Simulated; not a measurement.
# Photoemission of C(111) with CH2Cl on 25 % of the top atoms and H on the rest, part 2 of 3

Aim: core-level components, unfolded bands and work function of C(111) with CH2Cl on 25 % of the top atoms and H on the rest.

DFT, PBE, plane-wave PAW, scalar-relativistic; PAW set soft_1.

So far, gap on the k-mesh (eV): step 2 (relaxing the atoms) 2.91.

**3. Layer-resolved bands, DOS and potential**

The main run: bands along the zone's path, each state's share in the top and middle regions, the DOS and the planar potential. The cell holds 4 small cells, so the bands are unfolded.

input.yaml reads:

```yaml
crystal:
  lattice:
    - [5.044499777, 0.0, 0.0]
    - [2.5222498885, 4.3686649563, 0.0]
    - [0.0, 0.0, 21.8081889229]
  atoms:
    - { symbol: Cl, position: [-0.140490709, 0.286150085, 0.7141901283] }
    - { symbol: H, position: [0.9028842099, -0.1571089195, 0.6746119761] }
    - { symbol: H, position: [0.2523460045, 0.8375006339, 0.674723586] }
    - { symbol: C, position: [0.0152155398, -0.0318358958, 0.6594409354] }
    - { symbol: H, position: [0.4958004723, 0.0076770416, 0.6337148881] }
    - { symbol: H, position: [0.0084827428, 0.4921025151, 0.6328977114] }
    - { symbol: H, position: [0.4998673643, 0.4917431996, 0.6329182533] }
    - { symbol: C, position: [-0.0009611979, 0.0019153842, 0.5870742128] }
    - { symbol: C, position: [0.4993938289, 0.0010458075, 0.5831246675] }
    - { symbol: C, position: [0.0015170048, 0.4993978494, 0.582718087] }
    - { symbol: C, position: [0.4992018771, 0.49928745, 0.5827289372] }
    - { symbol: C, position: [0.8334308608, 0.3331796832, 0.561547709] }
    - { symbol: C, position: [0.3334056488, 0.3331817343, 0.5598676853] }
    - { symbol: C, position: [0.8333188496, 0.8340720458, 0.5615525342] }
    - { symbol: C, position: [0.3325719047, 0.8340050605, 0.5615630557] }
    - { symbol: C, position: [0.8342246031, 0.3315394299, 0.4901668136] }
    - { symbol: C, position: [0.3334837745, 0.3330270675, 0.4894442885] }
    - { symbol: C, position: [0.8339043543, 0.8343983851, 0.4901909069] }
    - { symbol: C, position: [0.3316714179, 0.8343411712, 0.4901942783] }
    - { symbol: C, position: [0.1665421537, 0.166499887, 0.4662218046] }
    - { symbol: C, position: [0.6669393612, 0.1665218609, 0.4662157687] }
    - { symbol: C, position: [0.1665049478, 0.6669371456, 0.466305323] }
    - { symbol: C, position: [0.6666634308, 0.6666434158, 0.4668372383] }
    - { symbol: C, position: [0.166666667, 0.166666667, 0.395486857] }
    - { symbol: C, position: [0.666666667, 0.166666667, 0.395486857] }
    - { symbol: C, position: [0.166666667, 0.666666667, 0.395486857] }
    - { symbol: C, position: [0.666666667, 0.666666667, 0.395486857] }
    - { symbol: C, position: [0.0, 0.0, 0.371878657] }
    - { symbol: C, position: [0.5, 0.0, 0.371878657] }
    - { symbol: C, position: [0.0, 0.5, 0.371878657] }
    - { symbol: C, position: [0.5, 0.5, 0.371878657] }
    - { symbol: H, position: [0.0, 0.0, 0.320980345] }
    - { symbol: H, position: [0.5, 0.0, 0.320980345] }
    - { symbol: H, position: [0.0, 0.5, 0.320980345] }
    - { symbol: H, position: [0.5, 0.5, 0.320980345] }
kpoints:
  mp_grid: { grid: [6, 6, 1] }
scf:
  occupations: { method: fermi_dirac, width: 0.02 }
  n_extra_bands: 25
hamiltonian:
  xc: pbe
  pseudopotentials: { kind: paw, paw: { folder: soft_1 } }
output:
  forces: true
  write_potential: true
  volumetric_format: []
  dos:
    projected:
      site_lists:
        adsorbate: [3, 0, 1, 2, 4, 5, 6]
        layer_1: [7, 8, 9, 10]
        layer_2: [11, 12, 13, 14]
        layer_3: [15, 16, 17, 18]
        middle: [19, 20, 21, 22]
        other_layers: [23, 24, 25, 26, 27, 28, 29, 30, 31, 32, 33, 34]
    de: 0.05
    e_range: [-30, 12]
    method: { smearing: { sigma: 0.12, scheme: gaussian } }
  eigenstates:
    kpoints:
      - [0.33333333, -0.33333333, 0.0]
      - [0.25, -0.375, 0.0]
      - [0.16666667, -0.41666667, 0.0]
      - [0.08333333, -0.45833333, 0.0]
      - [0.0, 0.5, 0.0]
      - [-0.08333333, 0.45833333, 0.0]
      # [... 29 more points ...]
      - [0.25, 0.5, 0.0]
      - [0.29166667, -0.41666667, 0.0]
    e_range: [-8.0, 6.0]
    unfold:
      supercell_matrix: [[2, 0, 0], [0, 2, 0], [0, 0, 1]]
      layers:
        axis: 3
        edges: [0.137563, 0.42336, 0.42346, 0.575888, 0.575988, 0.897605]
efield:
  axis: 3
  dipole_correction: true
```

The run is started by

```sh
$ dft run input.yaml --threads 8 --pin off --max-ram 22528MiB --backend cpu --events-out ev --progress --plain --runs-dir out
```

Numbers of over 12 decimals in the logs are rounded to 6 here.

The log of the run:

```text
[...]
Crystal: 35 atoms, lattice volume = 480.603 Å³
Basis set: ecut = 420 eV, 9499 PW (Γ), exchange–correlation on 72×72×300 points (8 copies of the dense FFT grid, shifted against one another)
Bands: 83, of which v1, the nominal top of the filled ones, is band 58 counted from 1 (57 counted from 0)
Symmetry: 1 space group operations
[...]
k-points: 20 of 36 (time reversal used)
[...]
SCF iter   1: F=—  HF=-7507.029312 eV  |F-HF|=—  |Δ(HF+E_count)|=         —  Δρ=8.93e-2  dr2=3.59e1  ethr=3.10e-3  p=0.000 e·Å  D=9.42e-7 V/Å  ΔV_dip=-0.00 eV  dr2_dipole=6.95e-3  V_vac-E_F(+/−)=6.46/6.46 eV  ⟨swp⟩=9.3  Hψ=10540  notcnv=0  defer=166
[...]
SCF iter  10: F=-7494.980744 eV  HF=-7494.980744 eV  |F-HF|=7.80e-9  |Δ(HF+E_count)|=   1.95e-7  Δρ=1.56e-6  dr2=1.01e-8  ethr=8.62e-11  p=-0.141 e·Å  D=-5.32e-2 V/Å  ΔV_dip=1.16 eV  dr2_dipole=5.83e-11  V_vac-E_F(+/−)=3.41/2.25 eV  ⟨swp⟩=39.5  Hψ=24639  notcnv=0
SCF 1 converged in 10 iterations: F = -7494.980744 eV  dr2 = 1.01e-8
[...]
NSCF: frozen V_eff on 37 k-points
efield: sawtooth ramp at fractional position 0.9676 (kept from the solve that this one continues, or follows in the run), width 0.1000; the density the first Hamiltonian is built on has a dipole p = -0.141 e·Å; the dipole correction subtracts the counter field D = -5.32e-2 V/Å, which shifts the + side's vacuum level by +1.16 eV against the − side's; the planar-averaged density in the ramp window peaks in size at 6.3e-6 e/Å³
[...]
SCF converged after 10 iterations
Free energy (F): -7494.980744 eV
[...]
Internal energy: -7494.980744 eV  (E = F + TS)
E sigma→0 (E₀):  -7494.980744 eV
Fermi energy:    3.028699 eV
Dipole field:    D = -0.053177 V/Å  (p = -0.141236 e·Å, saw-weighted, corrected)
Work function:   Φ+ = 3.4077 eV   Φ− = 2.2481 eV
[...]
--- Forces (eV/Å), atoms counted from 1 ---
  atom   1  Cl    -0.00191907    -0.00406261    -0.00520445
  atom   2  H      0.00333085     0.00330927     0.00119156
  atom   3  H      0.00061506     0.00591035     0.00068447
  atom   4  C     -0.00036949    -0.01440402    -0.00333996
  atom   5  H      0.00032319    -0.00093231    -0.00171107
  atom   6  H      0.00260972     0.00312406     0.00483705
  atom   7  H     -0.00260814     0.00292242     0.00475295
  atom   8  C     -0.00004095    -0.00319827     0.00225775
  atom   9  C     -0.00019562     0.00024329     0.00044293
  atom  10  C     -0.00108939    -0.00140767    -0.00210873
  atom  11  C      0.00009358    -0.00026631    -0.00244994
  atom  12  C      0.00034143     0.00277141     0.00014139
  atom  13  C     -0.00001920    -0.00024408     0.00038906
  atom  14  C     -0.00162580     0.00254835     0.00103643
  atom  15  C      0.00077538     0.00288074     0.00052959
  atom  16  C      0.00148864     0.00100002     0.00004534
  atom  17  C     -0.00012900     0.00119572     0.00014830
  atom  18  C      0.00108201    -0.00111628    -0.00052330
  atom  19  C     -0.00020563     0.00111643    -0.00011237
  atom  20  C     -0.00056539     0.00009535    -0.00067380
  atom  21  C     -0.00087513     0.00000650     0.00144471
  atom  22  C      0.00142457    -0.00061731    -0.00151098
  atom  23  C     -0.00043138    -0.00015526    -0.00001188
  atom  24  C     -0.05863219    -0.03607881    -0.95371567
  atom  25  C      0.05862313    -0.03485463    -0.95595038
  atom  26  C     -0.00114070     0.06877733    -0.92230476
  atom  27  C     -0.00068311     0.00272970    -0.72368627
  atom  28  C      0.00007579     0.00049950     0.71707637
  atom  29  C     -0.00008730    -0.00037442     0.79742186
  atom  30  C      0.00028616    -0.00065560     0.80275133
  atom  31  C     -0.00027453    -0.00059431     0.80248919
  atom  32  H     -0.00001519    -0.00072213     0.10433757
  atom  33  H      0.00002219    -0.00332917     0.11024214
  atom  34  H     -0.00238294     0.00187613     0.11055678
  atom  35  H      0.00219870     0.00201213     0.11057660
  max |Σ_I F_I| component: 4.98e-5 eV/Å
--- Band table (eV; the first three rows and the last of 20) ---
  k-point 0: bands = [... 54 lower, 0.5012, 0.5181, 1.5582, 1.5680, 4.4799, 4.8133, 5.5314, 6.0964, ... 21 higher]
  k-point 1: bands = [... 54 lower, 0.2085, 0.3436, 0.8483, 1.3087, 4.6393, 4.7614, 5.7409, 6.2835, ... 21 higher]
  k-point 2: bands = [... 54 lower, -0.7594, -0.5174, 0.1507, 0.6547, 4.7434, 5.1266, 6.0150, 6.6016, ... 21 higher]
  k-point 19: bands = [... 54 lower, -0.3288, -0.2254, -0.1310, -0.1133, 4.8547, 5.8750, 5.8829, 6.7214, ... 21 higher]
```

Elapsed: 38 s, on 8 threads of Intel Xeon at 2.80GHz (Skylake/Cascade Lake), shared host; peak memory 2.8 GiB.

Numbers from this step:

```yaml
fermi_energy: 3.029 eV
gap_on_the_k_mesh: 2.912 eV
zero_of_energy: valence-band maximum
share_of_occupied_states_in_no_projected_shell: 0.0037 of the occupied states in the window
upper_vacuum_level_less_the_lowest_empty_level_kohn_sham_affinity: 1.956 eV
```

A(k,E), total over k along the path and E. Zero: valence-band maximum.

Ten even steps from '0' (0.0 eV⁻¹) to '9' (4.2 eV⁻¹), each cell a mean:
```
443212666667886433654455422344
101330143235454344312433443211
011022124320001334432244300000
100002412333333431133200000001
000000020123333201310000000000
000000013101211022000000000000
000000001343334410000000000000
000000000000110000000000000000
000000000000000000000000000000
000000000000000000000000000000
000000000000000000000000000000
000000000002640000000000000000
000000000044125300000000000000
000000013367986431000000000000
000000223653324535400000000000
000122024556466332254000000000
111232254462113664424766421111
002200434421111235243122453100
131235453300000243531333223331
965344425321112224346310220259
322243142001211021212566564343
122233421000000013222222345631
```
Columns: k along the path (Å⁻¹) from 0 to 3.93; rows upwards: E (eV) from -6.24 to 7.16.

A(k,E), top over k along the path and E. Zero: valence-band maximum.

Ten even steps from '0' (0.00 eV⁻¹) to '9' (1.02 eV⁻¹), each cell a mean:
```
332225896556776445865589855433
425542246445455366432332334544
343222343661113646643222211232
410001357226664255221110111234
022321001552114620001100012200
000000000015653000000022100000
233322223334654332222222222332
000000000000000000000000000000
000000000000000000000000000000
000000000000000000000000000000
000000000000000000000000000000
000000000001220000000000000000
000000000012012100000000000000
000000002256885320000000000000
000000212442113433300000000000
013443124533123332243100011110
654456676664444778866888765556
001200223322222222233123332100
232334443200000132331233212332
655333324322112335335421221246
543343242112221122322455575445
342244421122222213333454556853
```
Columns: k along the path (Å⁻¹) from 0 to 3.93; rows upwards: E (eV) from -6.24 to 7.16.

A(k,E), middle over k along the path and E. Zero: valence-band maximum.

Values in eV⁻¹, 12 rows by 16 columns, each cell a mean:
```
0.27 0.27 0.16 0.38 0.65 0.83 1.22 1.06 0.49 0.34 0.34 0.56 0.50 0.52 0.32 0.28
0.06 0.04 0.06 0.05 0.07 0.08 0.07 0.07 0.14 0.37 0.44 0.55 0.70 0.21 0.07 0.06
0.03 0.02 0.01 0.02 0.02 0.03 0.04 0.04 0.03 0.06 0.07 0.04 0.03 0.02 0.02 0.03
0.01 0.01 0.01 0.01 0.03 0.04 0.05 0.05 0.04 0.01 0.01 0.01 0.01 0.01 0.01 0.01
0.00 0.00 0.00 0.00 0.00 0.01 0.01 0.01 0.01 0.00 0.00 0.00 0.00 0.00 0.00 0.00
0.00 0.00 0.00 0.00 0.01 0.01 0.03 0.02 0.01 0.00 0.00 0.00 0.00 0.00 0.00 0.00
0.00 0.00 0.00 0.01 0.02 0.42 0.86 0.77 0.17 0.01 0.01 0.00 0.00 0.00 0.00 0.00
0.00 0.00 0.01 0.27 0.52 1.05 0.96 1.00 0.92 0.59 0.03 0.01 0.01 0.01 0.00 0.00
0.02 0.05 0.37 0.24 0.78 1.12 1.20 1.21 0.91 0.50 0.81 0.65 0.29 0.07 0.03 0.02
0.06 0.38 0.17 0.65 0.85 0.68 0.12 0.23 0.83 0.80 0.43 0.46 0.73 0.89 0.34 0.05
1.10 0.64 0.80 0.79 0.85 0.27 0.18 0.20 0.63 0.79 0.90 0.65 0.43 0.29 0.48 1.04
0.30 0.37 0.58 0.52 0.44 0.07 0.09 0.08 0.16 0.42 0.31 0.66 0.82 0.80 0.82 0.41
```
Columns: k along the path (Å⁻¹) from 0 to 3.93; rows upwards: E (eV) from -6.24 to 7.16.

A(k,E), bottom over k along the path and E. Zero: valence-band maximum.

Ten even steps from '0' (0.00 eV⁻¹) to '9' (1.71 eV⁻¹), each cell a mean:
```
554400323434543222443444211355
000340021123232222103433332100
000034002110000112222122200000
000005700111111210153100000000
000000150001121002710000000000
000000026200000056000000000000
000000000465346610000000000000
000000000001320000000000000000
000000000000000000000000000000
000000000000000000000000000000
000000000000000000000000000000
000000000002530000000000000000
000000000033124300000000000000
000000002356985321000000000000
000000112553114523300000000000
000011023533123332133000000000
000010133231001443312444200000
002200323310000123243112342100
121224343100000142321334212220
854233323211011224224310220248
211232131001110011210244464233
022222410000000002111100125620
```
Columns: k along the path (Å⁻¹) from 0 to 3.93; rows upwards: E (eV) from -6.24 to 7.16.

Peaks of A(k,E) at the labelled points: for each region the eleven nearest the zero at most, each over 6 % of that point's highest, less those above the energy where the solved bands run out; weight and spread sum the levels within three half widths or 0.3 eV, so near peaks share levels. Peaks of the spectral function, the first 40 of 116 rows:

| point | weight on | E (eV) | A (1/eV) | weight near the peak | rms spread of levels (eV) |
| --- | --- | --- | --- | --- | --- |
| K | total | -5.88 | 0.795 | 0.975 | 0.198 |
| K | total | -5.82 | 0.839 | 1.313 | 0.187 |
| K | total | -5.58 | 5.52 | 1.07 | 0.062 |
| K | total | -4.9 | 8.408 | 2.493 | 0.065 |
| K | total | -4.82 | 8.124 | 2.493 | 0.065 |
| K | total | -4.5 | 3.043 | 0.948 | 0.13 |
| K | total | -4.12 | 0.797 | 0.143 | 0.068 |
| K | total | -2.92 | 1.167 | 0.447 | 0.093 |
| K | total | -2.72 | 1.875 | 0.447 | 0.093 |
| K | total | 3.3 | 1.63 | 0.256 | 0 |
| K | total | 4.96 | 2.095 | 0.342 | 0.016 |
| K | top | -5.58 | 2.359 | 0.486 | 0.072 |
| K | top | -4.82 | 1.449 | 0.348 | 0.056 |
| K | top | -4.48 | 1.005 | 0.232 | 0.124 |
| K | top | -4.08 | 0.494 | 0.112 | 0.097 |
| K | top | -3.82 | 0.159 | 0.084 | 0.152 |
| K | top | -3.72 | 0.157 | 0.035 | 0.056 |
| K | top | -2.92 | 1.14 | 0.432 | 0.094 |
| K | top | -2.72 | 1.778 | 0.432 | 0.094 |
| K | top | -1.72 | 0.183 | 0.042 | 0.071 |
| K | top | 3.3 | 1.508 | 0.237 | 0 |
| K | top | 4.96 | 1.771 | 0.29 | 0.016 |
| K | middle | -5.58 | 1.329 | 0.251 | 0.062 |
| K | middle | -4.9 | 4.407 | 1.261 | 0.057 |
| K | middle | -4.82 | 4.619 | 1.261 | 0.057 |
| K | middle | -4.5 | 1.028 | 0.274 | 0.13 |
| K | middle | 4.96 | 0.292 | 0.048 | 0.017 |
| K | bottom | -5.58 | 1.83 | 0.332 | 0.045 |
| K | bottom | -4.92 | 3.156 | 0.882 | 0.076 |
| K | bottom | -4.76 | 2.439 | 1.025 | 0.143 |
| K | bottom | -4.5 | 1.01 | 0.443 | 0.122 |
| Γ | total | -5.1 | 4.338 | 0.871 | 0.084 |
| Γ | total | -3.28 | 1.763 | 0.556 | 0.126 |
| Γ | total | -3.02 | 1.689 | 0.569 | 0.13 |
| Γ | total | -2.7 | 0.875 | 0.131 | 0.065 |
| Γ | total | -1.98 | 12.47 | 1.99 | 0.005 |
| Γ | total | -1.06 | 14.12 | 2.87 | 0.036 |
| Γ | total | 0 | 12.48 | 1.994 | 0.005 |
| Γ | total | 2.92 | 6.208 | 0.991 | 0 |
| Γ | total | 3.24 | 2.814 | 0.417 | 0 |

The DOS has structure finer than the step of the table below, so its rows give means over 1 eV, whole bins alone (the curve runs from -22.3 to 7.84 eV). Peaks (eV: height): total -6.0: 15.5, -4.8: 16.1, 6.6: 15.0, 7.6: 15.8; C 2p -6.0: 12.6, -4.8: 13.5, -4.4: 10.7, -3.3: 9.67; C 2s -15.6: 3.87, -14.7: 5.11, -13.6: 3.39, -10.0: 3.57; H 1s -4.4: 1.55, 4.9: 1.55, 5.7: 1.63, 6.5: 1.55; Cl 3p -5.5: 1.02, -2.9: 4.40, 3.2: 2.13.

The DOS by E, zero at the valence-band maximum; means over each step; values in states/eV/cell:

| E (eV) | total | C 2p | C 2s | H 1s | Cl 3p | Cl 3s |
| --- | --- | --- | --- | --- | --- | --- |
| -21 | 0.0446 | 0.00460 | 0.0381 | 0.00159 | 1.1e-5 | 2.2e-5 |
| -20 | 1.04 | 0.202 | 0.799 | 0.0290 | 2.4e-4 | 6.4e-4 |
| -19 | 1.79 | 0.519 | 1.19 | 0.0629 | 0.00120 | 0.00735 |
| -18 | 2.55 | 0.839 | 1.54 | 0.0919 | 0.00442 | 0.0522 |
| -17 | 4.58 | 1.26 | 2.03 | 0.201 | 0.0358 | 1.03 |
| -16 | 4.72 | 1.72 | 2.61 | 0.136 | 0.00181 | 0.224 |
| -15 | 4.28 | 1.63 | 2.44 | 0.130 | 0.00105 | 0.0593 |
| -14 | 3.58 | 1.39 | 1.96 | 0.148 | 0.00481 | 0.0581 |
| -13 | 3.75 | 1.51 | 1.77 | 0.267 | 0.0288 | 0.148 |
| -12 | 4.61 | 2.55 | 1.56 | 0.304 | 0.0334 | 0.122 |
| -11 | 6.09 | 3.78 | 1.81 | 0.368 | 0.0359 | 0.0466 |
| -10 | 4.87 | 3.01 | 1.48 | 0.290 | 0.0319 | 0.0280 |
| -9 | 3.13 | 2.11 | 0.747 | 0.231 | 0.0189 | 0.00418 |
| -8 | 8.88 | 6.69 | 1.14 | 0.830 | 0.129 | 0.0234 |
| -7 | 7.79 | 6.12 | 0.717 | 0.678 | 0.211 | 0.0231 |
| -6 | 11.2 | 8.93 | 0.653 | 0.829 | 0.717 | 0.0370 |
| -5 | 12.1 | 9.73 | 0.594 | 1.12 | 0.624 | 0.0131 |
| -4 | 9.89 | 8.55 | 0.343 | 0.750 | 0.211 | 0.00137 |
| -3 | 11.9 | 8.36 | 0.228 | 0.598 | 2.67 | 6.9e-4 |
| -2 | 5.63 | 4.90 | 0.0991 | 0.281 | 0.337 | 4.4e-4 |
| -1 | 3.09 | 2.72 | 0.0556 | 0.201 | 0.103 | 4.7e-4 |
| 0 | 0.449 | 0.446 | 4.0e-4 | 5.4e-4 | 4.1e-4 | 2.2e-5 |
| 1 | 0 | 0 | 0 | 0 | 0 | 0 |
| 2 | 0 | 0 | 0 | 0 | 0 | 0 |
| 3 | 2.71 | 0.869 | 0.259 | 0.207 | 0.547 | 0.0834 |
| 4 | 2.05 | 0.290 | 0.189 | 0.459 | 0.0489 | 0.00400 |
| 5 | 4.94 | 0.911 | 0.526 | 0.876 | 0.0325 | 0.00359 |
| 6 | 9.94 | 2.91 | 1.59 | 1.16 | 0.0282 | 0.00499 |
| 7 | 13.1 | 5.00 | 1.70 | 0.996 | 0.0290 | 0.00417 |

Sums over each group's atoms; a table of it gives point samples, which can step over narrow peaks. DOS of the group against E, zero at the valence-band maximum; 7 of 16 lines; values in states/eV:

| E (eV) | other layers: C 2p | layer 1: C 2p | layer 3: C 2p | middle: C 2p | layer 2: C 2p | adsorbate: Cl 3p | adsorbate: H 1s |
| --- | --- | --- | --- | --- | --- | --- | --- |
| -21 | 0 | 2.2e-6 | 0 | 0 | 0 | 0 | 2.0e-6 |
| -20 | 0.0916 | 0.0523 | 0.0569 | 0.0577 | 0.0507 | 3.3e-4 | 0.0221 |
| -19 | 0.111 | 0.0610 | 0.146 | 0.137 | 0.0730 | 0.00119 | 0.0394 |
| -18 | 0.166 | 0.0845 | 0.123 | 0.111 | 0.0955 | 0.00440 | 0.0534 |
| -17 | 0.476 | 0.282 | 0.316 | 0.337 | 0.275 | 0.0540 | 0.231 |
| -16 | 0.570 | 0.277 | 0.384 | 0.383 | 0.347 | 9.9e-4 | 0.0565 |
| -15 | 0.364 | 0.171 | 0.151 | 0.162 | 0.192 | 7.3e-4 | 0.0509 |
| -14 | 0.360 | 0.104 | 0.207 | 0.200 | 0.235 | 0.00440 | 0.0753 |
| -13 | 0.432 | 0.103 | 0.142 | 0.220 | 0.402 | 0.0253 | 0.174 |
| -12 | 0.606 | 0.325 | 0.250 | 0.185 | 0.313 | 0.0242 | 0.123 |
| -11 | 1.37 | 0.660 | 1.01 | 1.12 | 0.792 | 0.0437 | 0.258 |
| -10 | 2.03 | 0.861 | 0.881 | 1.03 | 0.982 | 0.0631 | 0.240 |
| -9 | 1.24 | 0.682 | 0.759 | 0.780 | 0.626 | 0.0125 | 0.143 |
| -8 | 2.36 | 1.37 | 1.11 | 1.05 | 0.840 | 0.153 | 0.552 |
| -7 | 2.32 | 1.02 | 0.833 | 0.860 | 0.878 | 0.166 | 0.380 |
| -6 | 3.75 | 1.99 | 1.61 | 1.62 | 1.74 | 0.618 | 0.510 |
| -5 | 3.75 | 2.05 | 1.35 | 1.22 | 1.87 | 0.769 | 0.634 |
| -4 | 3.03 | 1.64 | 1.53 | 1.66 | 1.58 | 0.205 | 0.338 |
| -3 | 2.85 | 1.25 | 1.14 | 1.48 | 1.25 | 3.78 | 0.333 |
| -2 | 1.74 | 0.815 | 0.881 | 0.833 | 0.965 | 0.200 | 0.158 |
| -1 | 0.605 | 0.275 | 0.317 | 0.292 | 0.241 | 0.0356 | 0.0308 |
| 0 | 0.161 | 0.0668 | 0.100 | 0.0910 | 0.0339 | 3.7e-4 | 4.5e-4 |
| 1 | 0 | 0 | 0 | 0 | 0 | 0 | 0 |
| 2 | 0 | 0 | 0 | 0 | 0 | 0 | 0 |
| 3 | 0.0868 | 0.0199 | 0.00469 | 0.0335 | 0.0270 | 0.203 | 0.0287 |
| 4 | 0.227 | 0.0362 | 0.0168 | 0.0334 | 0.00532 | 0.0367 | 0.101 |
| 5 | 0.487 | 0.174 | 0.109 | 0.0816 | 0.0974 | 0.0278 | 0.619 |
| 6 | 0.592 | 0.398 | 0.337 | 0.386 | 0.319 | 0.0238 | 0.590 |
| 7 | 1.71 | 0.737 | 0.658 | 0.619 | 0.727 | 0.0281 | 0.578 |

Simulated valence spectra by photon energy, shown to 13 eV, since a deeper line would dwarf them at some energies; the 100 % can be that line's tail at the edge; this run's widths, added to any smearing of the DOS itself: Gaussian 0.15 eV, Lorentzian 0.1 eV. The intensity by binding energy, zero at the valence-band maximum; values in % of the maximum within 13 eV:

| binding energy (eV) | 21.2 eV | 150 eV | 1486.7 eV | 5414.7 eV | 8047.8 eV |
| --- | --- | --- | --- | --- | --- |
| -1 | 0.383 | 0.261 | 0.211 | 0.172 | 0.149 |
| 0 | 3.51 | 1.60 | 0.525 | 0.327 | 0.267 |
| 1 | 15.1 | 7.52 | 3.38 | 2.11 | 1.68 |
| 2 | 37.1 | 20.0 | 10.7 | 6.57 | 5.13 |
| 3 | 93.8 | 90.6 | 89.1 | 47.8 | 33.9 |
| 4 | 64.7 | 32.8 | 16.3 | 12.0 | 10.1 |
| 5 | 83.5 | 52.1 | 39.3 | 31.5 | 27.0 |
| 6 | 82.4 | 52.5 | 41.1 | 36.7 | 32.7 |
| 7 | 49.9 | 31.9 | 26.6 | 27.0 | 24.7 |
| 8 | 53.5 | 36.8 | 35.4 | 38.1 | 35.3 |
| 9 | 25.2 | 25.2 | 32.3 | 35.5 | 32.6 |
| 10 | 38.1 | 44.0 | 62.5 | 72.4 | 67.9 |
| 11 | 35.3 | 42.7 | 60.5 | 71.1 | 67.1 |
| 12 | - | 23.4 | 39.6 | 53.9 | 53.1 |

[end of part 2 of 3]

[Logs are printed without paths, hosts, clocks, repeated set-up lines and the standing remarks that a program may print on its own settings, such as how far it seeks lower states.]

[Hosts, paths, dates, database ids (printed as entryN), source tags and the programs' standing remarks are cut or masked in the printed files.]

[Maps of the electrostatic potential energy from the program leave out the sawtooth potential of an applied field or a dipole correction, so their vacuum need not be flat; work functions include it.]
